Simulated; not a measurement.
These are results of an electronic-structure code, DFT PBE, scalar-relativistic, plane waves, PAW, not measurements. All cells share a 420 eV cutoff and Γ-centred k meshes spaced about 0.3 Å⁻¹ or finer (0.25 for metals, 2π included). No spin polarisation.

Structures of Be₆S, relaxed with PBE:

A.

Space group P31m (No. 157). a = 3.936 Å, b = 3.936 Å, c = 5.861 Å, α = 90.00°, β = 90.00°, γ = 120.00°
```json
{"atom": "Be", "site": "1a", "symmetry": "3.m", "x": "0.0000", "y": "0.0000", "z": "0.6586"}
{"atom": "Be", "site": "3c", "symmetry": "..m", "x": "0.6343", "y": "0.6343", "z": "0.2950"}
{"atom": "Be", "site": "2b", "symmetry": "3..", "x": "0.6667", "y": "0.3333", "z": "0.5854"}
{"atom": "S", "site": "1a", "symmetry": "3.m", "x": "0.0000", "y": "0.0000", "z": "0.0456"}
```

B.

Space group P4/mmm (No. 123). a = 3.248 Å, b = 3.248 Å, c = 6.450 Å, α = 90.00°, β = 90.00°, γ = 90.00°
```
atom  site  symmetry       x       y       z
  Be    4i      2mm. 0.0000  0.5000  0.7299
  Be    1b     4/mmm  0.0000  0.0000  0.5000
  Be    1d     4/mmm  0.5000  0.5000  0.5000
   S    1a     4/mmm  0.0000  0.0000  0.0000
```

C.

Space group I4/mmm (No. 139). a = 3.275 Å, b = 3.275 Å, c = 12.739 Å, α = 90.00°, β = 90.00°, γ = 90.00°
```tsv
atom	site	symmetry	x	y	z
Be	8g	2mm.	0.5000	0.0000	0.3647
Be	4e	4mm	0.5000	0.5000	0.2442
S	2a	4/mmm	0.0000	0.0000	0.0000
```

With PBE the energies per atom relative to A are: B +12 meV, C −8 meV.

Question: What do the differences become with r2SCAN (500 eV) at these PBE geometries?

Answer: Two of them come within 10 meV/atom on cells that aren't relaxed at this level, so their order isn't resolved.

| cell | group | coarse PBE screen (meV/atom, to 10) | PBE, fine mesh (meV/atom) | r2SCAN at the PBE cell (meV/atom) | r2SCAN pressure (GPa) | gap PBE (eV) | gap r2SCAN (eV) |
| --- | --- | --- | --- | --- | --- | --- | --- |
| A | P31m | 0 | 0 | 0 | 0.0 | 0.00 | 0.00 |
| B | P4/mmm | 20 | 12 | 20 | 0.1 | 0.00 | 0.00 |
| C | I4/mmm | -10 | -8 | -4 | 0.1 | 0.00 | 0.00 |

Energies count from A, gaps are read on the mesh, and pressure is positive in compression.

Even the lowest cell shown lies +0.09 eV/atom against the elements' standard structures at this level. For metals, differences of a few meV/atom aren't resolved. The zero gap of P31m may come from the functional, which often closes small gaps, or the cell may be a true semimetal. With atoms moved at random, B (by 85 meV/atom) fell into a lower structure and A came back. C had no clear such test and can be a saddle point.

Wall-clock times with 7 atoms in the input, where recorded: r2SCAN single point (3 runs), 23 to 57 s each; PBE cell relaxation (3 runs), 61 s to 2.5 min each. They ran on one thread of Intel Xeon at 2.5 GHz (Skylake/Cascade Lake). Launch command: `dft run input.yaml --threads 1 --pin off --max-ram 2560MiB --backend cpu --events-out ev --progress --plain --runs-dir out`. Each time covers all that its run computed. The hosts were shared, and the program was a development build.
